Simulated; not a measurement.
**YSi2Pd2: reading a single point**

```
Pd Si Y
1.0
     0.00000    4.17929    0.00000
     4.17929    0.00000    0.00000
     2.08965    2.08965   -5.03424
Pd Si Y
2 2 1
Cartesian
  2.0896 4.1793 -2.5171
  4.1793 2.0896 -2.5171
  2.0896 2.0896 -1.1206
  4.1793 4.1793 -3.9136
  0.0000 0.0000 0.0000
```

Single point with PBE, spin-orbit coupling. Cutoff 420 eV, PAW datasets, 6×6×6 Γ-centred k mesh, fermi-dirac filling (width 0.1 eV).

The state carries no moments; the state need not be the lowest.

**Question.** What is the formation energy?

**Answer.** -0.93 eV an atom against the elements' usual phases (free molecules for gases, crystals otherwise, with no correction for O₂ or N₂), so it is bound against them; other compounds may still compete. Relaxing would lower it.

**Question.** What happens at the Fermi level?

**Answer.** It is a metal, with about 2.8 states/eV a cell as the mean within 0.25 eV of the Fermi level, mostly Pd d (33 %), Si p (30 %) and Y d (25 %).

**Question.** What does the stress say?

**Answer.** The pressure is -3.0 GPa (compression positive), so with the atoms held at these fractions the cell would first shrink; the forces are large, so a full relaxation may end otherwise. The principal stresses -4.2, -4.2, -0.5 GPa differ, so its shape would change too.

**Question.** Give the Bader charges.

**Answer.** Bader charges in e: Y +1.70, Si -0.13, Pd -0.72. In the mean Y gives up most and Pd takes most.

**Question.** Which atom feels the largest force, and which way?

**Answer.** The largest is on Si3 (and as large on other atoms): 1.21 eV/Å, components (0.00, 0.00, -1.21). It makes 180° with the line to a nearest neighbour, Si4 at 2.24 Å, pointing away from it.

Origin: a known structure type with other elements, at an estimated volume, so it need not be a known compound. Caveats: the SCF threshold is loose for a stress.

Timing: the run behind this (5 atoms in its input) took 3.3 min (wall time) on 2 threads (processor not recorded). The program was a development build.
